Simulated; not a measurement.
Level of theory: DFT PBE, scalar-relativistic, plane waves, PAW. All cells share a 420 eV cutoff and Γ-centred k meshes spaced at most about 0.3 Å⁻¹ (about 0.25 or finer for metals, 2π included). No spin polarisation.

All energies are static (0 K, no zero-point motion).

Compare these two cells of SnPb3Se4, each relaxed at this level.

A.

Space group Pm-3m (No. 221). a = 6.182 Å, b = 6.182 Å, c = 6.182 Å, α = 90.00°, β = 90.00°, γ = 90.00°
```tsv
atom	site	symmetry	x	y	z
Sn	1a	m-3m	0.0000	0.0000	0.0000
Pb	3c	4/mm.m	0.5000	0.0000	0.5000
Se	1b	m-3m	0.5000	0.5000	0.5000
Se	3d	4/mm.m	0.0000	0.5000	0.0000
```

B.

Space group I4/mmm (No. 139). a = 6.182 Å, b = 6.182 Å, c = 12.363 Å, α = 90.00°, β = 90.00°, γ = 90.00°
```
atom  site  symmetry       x       y       z
  Sn    2a     4/mmm  0.0000  0.0000  0.0000
  Pb    4d      -4m2  0.0000  0.5000  0.2500
  Pb    2b     4/mmm  0.5000  0.5000  0.0000
  Se    4c      mmm.  0.0000  0.5000  0.0000
  Se    4e       4mm  0.0000  0.0000  0.2461
```

Problem. Which arrangement of the elements on these sites is preferred, and by what margin?

Solution. They are level within the accuracy (under 1 meV/atom apart). The two share one framework of sites and differ in which element sits where. A has Sn and Pb ordered on rock salt sites, space group Pm-3m (No. 221), 29.5 Å³/atom and no gap on its mesh; B has Sn and Pb ordered on rock salt sites, space group I4/mmm (No. 139), 29.5 Å³/atom and no gap. Counting Se atoms around Pb and Sn (those within 1.25 times the shortest such distance or 1.15 times the sum of covalent radii; the shortest distance is added where it is long for a bond), A has Sn 6 from 3.1 Å, Pb 6 and B has Sn 6, Pb 6. In A, around Sn lie 6 Se at 3.09 Å; Pb has 6 Se at 3.09 Å; Se on a site of symmetry m-3m has 6 Pb at 3.09 Å; 1 more site not described. In B, around Sn lie 6 Se at 3.04–3.09 Å; Pb on a site of symmetry -4m2 is surrounded by 6 Se at 3.09 Å; around Se on a site of symmetry mmm lie 4 Pb at 3.09 Å and 2 Sn at 3.09 Å; 2 more sites not described. Both come from invented guesses.

For metals, differences of a few meV/atom aren't resolved. These runs have no spin–orbit coupling, which can matter for Pb. The zero gap of Pm-3m, I4/mmm may come from the functional, which often closes small gaps. Cells relaxed within their symmetry can be saddle points.
